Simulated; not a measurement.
All numbers below come from DFT PBE, scalar-relativistic, plane waves, PAW. All cells share a 420 eV cutoff and Γ-centred k meshes spaced at most about 0.3 Å⁻¹ (about 0.25 or finer for metals, 2π included). No spin polarisation.

Temperature and zero-point effects are left out.

Problem. Which of these relaxed structures of Al2Ga3Sb3 is the lowest in energy?
A.

```
Al Ga Sb
1.0
     4.29839    0.00000    0.00000
     0.00000    4.29839    0.00000
     0.00000    0.00000   12.63332
Al Ga Sb
2 3 3
Cartesian
  2.1492 0.0000 11.0384
  0.0000 2.1492 1.5949
  0.0000 2.1492 7.8319
  0.0000 0.0000 6.3167
  2.1492 0.0000 4.8014
  2.1492 2.1492 3.1957
  2.1492 2.1492 9.4376
  0.0000 0.0000 0.0000
```

B.

```
Al Ga Sb
1.0
     8.61069    0.00000    0.00000
    -4.30534    7.45707    0.00000
     0.00000    0.00000    6.00379
Al Ga Sb
4 6 6
Cartesian
  4.3053 2.4857 3.0019
  4.3053 2.4857 0.0000
  0.0000 4.9714 0.0000
  0.0000 4.9714 3.0019
  2.8864 4.9994 1.5009
  2.8379 0.0000 1.5009
  -1.4189 2.4577 1.5009
  1.4189 2.4577 4.5028
  5.7728 0.0000 4.5028
  -2.8864 4.9994 4.5028
  -2.8498 4.9360 1.5009
  1.4555 2.5210 1.5009
  5.6996 0.0000 1.5009
  -1.4555 2.5210 4.5028
  2.8498 4.9360 4.5028
  2.9110 0.0000 4.5028
```

C.

```
Al Ga Sb
1.0
     5.71807    0.00000    0.00000
     0.00000    5.71807    0.00000
     0.00000    0.00000    5.71807
Al Ga Sb
2 3 3
Cartesian
  2.8590 2.8590 2.8590
  0.0000 0.0000 0.0000
  0.0000 2.8590 2.8590
  2.8590 0.0000 2.8590
  2.8590 2.8590 0.0000
  2.8590 0.0000 0.0000
  0.0000 2.8590 0.0000
  0.0000 0.0000 2.8590
```

Solution. A. The next of these, C, lies 135 meV/atom higher. Forms: A P-4m2; C Pm-3m; B P6_3/mcm. Counting Sb atoms around Al and Ga (those within 1.25 times the shortest such distance or 1.15 times the sum of covalent radii, 1.27 where that leaves under three; the shortest distance is added where it exceeds 1.18 times the sum of covalent radii; a slash parts the counts of unlike sites): A has Al 4, Ga 2/8 from 4.4 Å; C has Al 6/12 from 4.0 Å, Ga 4; B has Al 6 from 3.2 Å, Ga 5. All come from invented guesses.

The k mesh leaves some 4 meV/atom of noise in the energy of each metallic cell. Spin–orbit coupling, which can matter for Sb, is left out. Cells relaxed within their symmetry can be saddle points. Some types were kept out of the candidates beforehand, so the set may lack a known form.
